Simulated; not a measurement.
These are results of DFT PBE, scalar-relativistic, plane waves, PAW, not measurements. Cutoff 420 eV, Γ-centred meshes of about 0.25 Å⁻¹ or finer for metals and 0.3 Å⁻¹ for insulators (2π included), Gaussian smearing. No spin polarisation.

Temperature and zero-point effects are left out.

Compare these two cells of Zn2Cd3Se, each relaxed at this level.

A. Space group P-4m2 (No. 115), tetragonal, a = 4.266 Å, c = 7.865 Å. Around Zn lie 2 Cd at 2.80 Å, 2 Se at 3.00 Å and 4 Cd at 3.02 Å; around Cd on a site of symmetry 2mm lie 2 Se at 2.89 Å, 2 Cd at 2.92 Å and 4 Zn at 3.02 Å; Cd on a site of symmetry -4m2 is surrounded by 4 Zn at 2.80 Å and 4 Cd at 2.92 Å; around Se lie 4 Cd at 2.89 Å and 4 Zn at 3.00 Å.

B. Space group P4mm (No. 99), tetragonal, a = 4.099 Å, c = 8.106 Å. Around Zn lie 1 Cd at 2.71 Å, 2 Se at 2.71 Å, 4 Zn at 2.90 Å and 2 Cd at 3.67 Å; around Cd on a site of symmetry 4mm lie 4 Cd at 3.12 Å, 4 Se at 3.16 Å, 4 Zn at 3.67 Å and 4 Cd at 4.10 Å; around Cd on a site of symmetry 2mm lie 1 Zn at 2.71 Å, 4 Cd at 2.90 Å and 2 Cd at 3.12 Å; Se has 4 Zn at 2.71 Å and 4 Cd at 3.16 Å.

Task: Which form is favoured at zero pressure, and by what margin per atom?

Result: A is lower, by 58 meV/atom. A has space group P-4m2 (No. 115), 23.9 Å³/atom and no gap on its mesh; B has space group P4mm (No. 99), 22.7 Å³/atom and no gap. Counting Cd or Zn atoms around Se (for each partner element, those within 1.25 times its shortest distance or 1.15 times the sum of covalent radii, where it is the nearest in units of that sum or under 1.3; a plus sign parts groups by distance over the sum of covalent radii), A has Se 4+4 and B has Se 8. The lower one is the more open, so pressure narrows the difference. Both come from trial cells of a structure search.

A has imaginary phonons (to 34i cm⁻¹ on its k mesh, which matters in a metal), so it may be a saddle point. Other cells relaxed within their symmetry can be saddle points.

Wall-clock times, where recorded: PBE cell relaxation (2 runs, 6 atoms), 3.9 to 5.8 min each on one thread; PBE phonon run, 15 min on 3 threads. They ran on AMD EPYC 7R43 (Zen 3). Launch command of the longest: `dft run input.yaml --threads 3 --pin off --max-ram 7680MiB --backend cpu --events-out ev --progress --plain --runs-dir out`. Each time covers all that its run computed. The hosts were shared with other jobs. The program was a development build.
